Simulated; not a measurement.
## Run, Ca2Au4O7

Input file of the program:

```yaml
crystal:
  lattice:
    - [0.047858, 5.949782, 0.010214]
    - [5.8762, 0.047858, 0.022823]
    - [2.942886, 2.990253, -5.020661]
  atoms:
    - { symbol: Ca, position: [0.381856, 0.116899, 0.745029] }
    - { symbol: Ca, position: [0.631284, 0.870072, 0.256208] }
    - { symbol: Au, position: [0.504739, 0.503851, 0.001118] }
    - { symbol: Au, position: [0.000677, 0.499986, 0.496814] }
    - { symbol: Au, position: [0.997412, 0.501621, 0.003089] }
    - { symbol: Au, position: [0.999862, 0.016608, 0.492076] }
    - { symbol: O, position: [0.376847, 0.481061, 0.339989] }
    - { symbol: O, position: [0.980356, 0.292572, 0.841583] }
    - { symbol: O, position: [0.765135, 0.159243, 0.36091] }
    - { symbol: O, position: [0.672027, 0.869148, 0.851961] }
    - { symbol: O, position: [0.63061, 0.525986, 0.640982] }
    - { symbol: O, position: [0.018221, 0.714207, 0.155671] }
    - { symbol: O, position: [0.223468, 0.833369, 0.649427] }
kpoints:
  mp_grid: { grid: [4, 4, 4], shift: [0.5, 0.0, 0.5] }
magnetization:
  spin_polarized: false
scf:
  occupations: { method: fermi_dirac }
  lower_state_search: "off"
  max_iter: 200
hamiltonian:
  pseudopotentials: { kind: paw }
  xc: r2scan
total_charge: 2
basis:
  ecutwfc: 500
  fft_grid_basis: typed
output:
  forces: true
  stress: true
  eigenvalues: true
  populations: true
  elf: true
  write_potential: true
  volumetric_format: npy
  dos:
    e_range: [-12, 8]
    de: 0.05
    projected: { site_lists: { Au: [Au], Ca: [Ca], O: [O] } }
checkpoint:
  read: saved_state
```

Launched with:

```sh
dft run input.yaml --threads 2 --pin off --max-ram 2560MiB --backend cpu --events-out ev --progress --plain --runs-dir out
```

The saved state is an earlier solution for the same cell, perhaps on another mesh. 

Output (shortened):

```
Free energy (F): -60295.3042 eV
Harris-Foulkes:  -60295.3042 eV  (|F-HF|=2.29e-8)
Internal energy: -60295.1023 eV  (E = F + TS)
E sigma→0 (E₀):  -60295.2033 eV
Entropy (-TS):   -0.2019 eV (-15.528 meV/atom)
Fermi energy:    10.5841 eV
--- Per-component energies (eV) ---
  E_band       = -1737.7173
  E_kinetic    = 4155.6826
  E_local      = -13642.2188  (includes V_loc(G=0)·N_el)
  E_nonlocal   = 750.5873
  E_hartree    = 5510.9538
  E_xc         = -1636.6787
  E_vxc        = -2321.1148  (∫ρ·V_xc dr)
  E_paw        = -41753.5554  (= ΣΔE_a)
  E_vpaw       = -1854.9855  (= ΣTr[D̂ρ^β])
  E_aug_tail   = 0.0101  (compensation charges beyond the density's cutoff)
  E_vtau       = 152.4092  (kinetic-family band-sum trace: ∫τ·v_τ [+ j·A + Jᵃ·Aᵃ] dr)
  E_ewald      = -13678.5130
  E_core_change = -1.3702  (= ΣΔE_core)
  E_smearing   = -0.2019  (= −TS)
  E_deformation_potential = 37.2629  (in the stress; not in F)
--- Stress (GPa, compression-positive) ---
        7.5742       0.0097      -3.0441
        0.0097       6.5652      -1.6503
       -3.0441      -1.6503       3.8294
  P = ⅓ Tr σ = 5.9896 GPa (59.896 kbar)
--- Löwdin populations: 13 sites ---
  site symbol       q [e]
     0     Ca      8.2966
     1     Ca      8.2991
     2     Au     17.8084
     3     Au     17.6004
     4     Au     17.6330
     5     Au     17.8398
     6      O      6.7915
     7      O      6.8004
     8      O      6.8215
     9      O      6.7470
    10      O      6.8243
    11      O      6.8132
    12      O      6.8363
  spilling = 0.0065 (of n_electrons = 136.0000)
```

Origin: a cell with a point defect, so it need not be a known compound. Caveats: many states at the Fermi level without spin polarisation, so a magnetic state may lie lower; the k mesh is coarse if the cell is a metal; atoms or cell far from equilibrium; charged cell with a uniform background.

Time and hardware: the run behind this (13 atoms in its input) took 92 s of wall time on 2 threads (processor not recorded). The program was a development build.
